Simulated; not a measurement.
## N started in the widest void in wurtzite AlN, 97 atoms, charge 0

All numbers come from an electronic-structure code (PAW, plane waves, no spin–orbit coupling) at the single k point (¼, ¼, ¼) without its symmetry partners. The atoms were relaxed with PBEsol in a fixed cell; other functionals are single points on those atoms unless said otherwise. The valence top and gap of the host come from its small cell on a dense mesh, with the band extrema sought between the mesh points, lined up by the mean potential, PBEsol gap 4.09 eV, HSE06 gap 5.54 eV.

Cell: a = 9.341 Å, b = 10.787 Å, c = 9.967 Å, α = 90.00°, β = 90.00°, γ = 90.00°.

Nearest atoms after relaxation, from the placed atom (for vacancies from the middle of the vacant sites): N at 1.38 Å, Al at 1.84 Å, Al at 1.86 Å, Al at 2.20 Å, Al at 2.34 Å, N at 2.58 Å, N at 2.62 Å, N at 2.83 Å.

Chemical potentials μ are those of reference phases of the elements at zero temperature by the same functional (the usual solids, diamond for C, grey Sn, and the molecules H2, N2, O2, F2, Cl2, Br2 and S8).

| functional | E(defect) − E(host) − Σ nμ + q·E_VBM (eV) | monopole (eV) | alignment (eV) | formation energy at E_F = VBM (eV) | moment (μB) | wall time, shared host |
| --- | --- | --- | --- | --- | --- | --- |
| PBEsol | 4.56 | 0.00 | 0.00 | 4.56 | 1.0 | 22 s on NVIDIA GB200 (relaxation) |

Problem. Estimate the formation energy and moment that HSE06 gives on these atoms.

Solution. 4.87 eV at E_F = VBM, moment 1.0 μB.

HSE06 one-electron levels near the gap (the ten most localised at most), from the host's valence top:

| level (eV) | spin | filling | atoms sharing it | element of the atom with most weight |
| --- | --- | --- | --- | --- |
| -0.20 | up | 1.00 | 55.5 | spread |
| -0.19 | down | 1.00 | 53.9 | spread |
| 0.64 | up | 1.00 | 4.9 | N |
| 1.04 | up | 1.00 | 4.5 | N |
| 1.25 | down | 1.00 | 4.5 | N |
| 3.54 | down | 0.00 | 3.5 | N |

All elements are taken at their own reference at once; growth conditions shift these energies, within the limits that competing phases set.

One k point and a cell of this size can leave errors of several tenths of an eV in such numbers.
